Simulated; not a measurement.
Theory: DFT PBE, scalar-relativistic, plane waves, PAW, and for the lanthanide a 4f-in-core norm-conserving potential. All cells share a 660 eV cutoff and Γ-centred k meshes spaced about 0.3 Å⁻¹ or finer (0.25 for metals, 2π included). No spin polarisation.

These are static total energies at zero pressure.

Two relaxed structures of Pr2B:

1.

```cif
data_structure
_symmetry_space_group_name_H-M 'P-4m2'
_symmetry_Int_Tables_number 115
_cell_length_a 4.5859
_cell_length_b 4.5859
_cell_length_c 3.7719
_cell_angle_alpha 90.000
_cell_angle_beta 90.000
_cell_angle_gamma 90.000
_cell_volume 79.33
loop_
_atom_site_label
_atom_site_type_symbol
_atom_site_symmetry_multiplicity
_atom_site_Wyckoff_symbol
_atom_site_fract_x
_atom_site_fract_y
_atom_site_fract_z
_atom_site_occupancy
Pr1 Pr 2 g 0.50000 0.00000 0.66030 1
B1 B 1 a 0.00000 0.00000 0.00000 1
```

2.

```cif
data_structure
_symmetry_space_group_name_H-M 'P6/mmm'
_symmetry_Int_Tables_number 191
_cell_length_a 7.0307
_cell_length_b 7.0307
_cell_length_c 3.7503
_cell_angle_alpha 90.000
_cell_angle_beta 90.000
_cell_angle_gamma 120.000
_cell_volume 160.54
loop_
_atom_site_label
_atom_site_type_symbol
_atom_site_symmetry_multiplicity
_atom_site_Wyckoff_symbol
_atom_site_fract_x
_atom_site_fract_y
_atom_site_fract_z
_atom_site_occupancy
Pr1 Pr 3 g 0.00000 0.50000 0.50000 1
Pr2 Pr 1 a 0.00000 0.00000 0.00000 1
B1 B 2 c 0.66667 0.33333 0.00000 1
```

Problem. Which would you expect to be lower, and how large is the difference?

Solution. They are level within the accuracy (1 meV/atom apart, with cell 1 the lower in these runs). Cell 1 has space group P-4m2 (No. 115), 26.4 Å³/atom and no gap on its mesh; cell 2 has space group P6/mmm (No. 191), 26.8 Å³/atom and no gap. Counting B atoms around Pr (those within 1.25 times the shortest such distance or 1.15 times the sum of covalent radii; the shortest distance is added where it is long for a bond; a slash parts the counts of unlike sites), cell 1 has Pr 2 and cell 2 has Pr 4/6 from 4.1 Å. Even the lower one lies +0.23 eV/atom against the reference forms of the elements (uncorrected), so neither is stable at this level. Both come from trial cells of a structure search, whose lowest cell (C2/m, 28.0 Å³/atom) lies 80 meV/atom below the lower of the two.

For metals, differences of a few meV/atom aren't resolved. Cells relaxed within their symmetry can be saddle points. Some candidate types were left out of the draw beforehand, so a known form may be missing.

The lanthanide is trivalent by construction, without f bands, f moments or other valences.

Time and hardware: 3 of the runs behind this (PBE cell relaxation; inputs of 3 to 6 atoms) took 65 s to 1.9 min of wall time each, on one thread of Intel Xeon Platinum 8488C (Sapphire Rapids). Launch command: `dft run input.yaml --threads 1 --pin off --max-ram 2816MiB --backend cpu --events-out ev --progress --plain --runs-dir out`. The hosts were shared with other jobs. The program was a development build.
